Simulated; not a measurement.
All numbers below come from DFT PBE, scalar-relativistic, plane waves, PAW. Settings: cutoff 420 eV, Γ-centred meshes spaced at most about 0.3 Å⁻¹, and about 0.25 Å⁻¹ or finer for metals (2π included), Gaussian smearing. No spin polarisation.

All energies are static (0 K, no zero-point motion).

Compare these two cells of Ti5SiMo, each relaxed at this level.

A.

```yaml
crystal:
  lattice:
    - [4.22522, 0.00000, 0.00000]
    - [0.00000, 4.22522, 0.00000]
    - [0.00000, 0.00000, 6.63720]
  atoms:
    - { symbol: Ti, position: [0.00000, 0.50000, 0.26678] }
    - { symbol: Ti, position: [0.00000, 0.50000, 0.73322] }
    - { symbol: Ti, position: [0.50000, 0.00000, 0.26678] }
    - { symbol: Ti, position: [0.50000, 0.00000, 0.73322] }
    - { symbol: Ti, position: [0.00000, 0.00000, 0.00000] }
    - { symbol: Si, position: [0.50000, 0.50000, 0.00000] }
    - { symbol: Mo, position: [0.00000, 0.00000, 0.50000] }
```

B.

```yaml
crystal:
  lattice:
    - [4.46635, 0.00000, 0.00000]
    - [0.00000, 4.46635, 0.00000]
    - [0.00000, 0.00000, 6.10342]
  atoms:
    - { symbol: Ti, position: [0.00000, 0.50000, 0.74237] }
    - { symbol: Ti, position: [0.50000, 0.00000, 0.74237] }
    - { symbol: Ti, position: [0.00000, 0.50000, 0.25763] }
    - { symbol: Ti, position: [0.50000, 0.00000, 0.25763] }
    - { symbol: Ti, position: [0.50000, 0.50000, 0.00000] }
    - { symbol: Si, position: [0.00000, 0.00000, 0.50000] }
    - { symbol: Mo, position: [0.00000, 0.00000, 0.00000] }
```

**Question.** Which placement of the atoms is lower in energy, and by how much?

**Answer.** A is lower, by 32 meV/atom. The two share one framework of sites and differ in which element sits where. A has space group P4/mmm (No. 123), 16.9 Å³/atom and no gap on its mesh; B has space group P4/mmm (No. 123), 17.4 Å³/atom and no gap. Counting Mo or Ti atoms around Si (for each partner element, those within 1.25 times its shortest distance or 1.15 times the sum of covalent radii, where it is the nearest in units of that sum or under 1.3; a plus sign parts groups by distance over the sum of covalent radii), A has Si 12 and B has Si 8+2. Both come from invented guesses. The lowest form computed isn't among them: it has space group P4/mmm (No. 123), 17.3 Å³/atom and lies 24 meV/atom below the best shown.
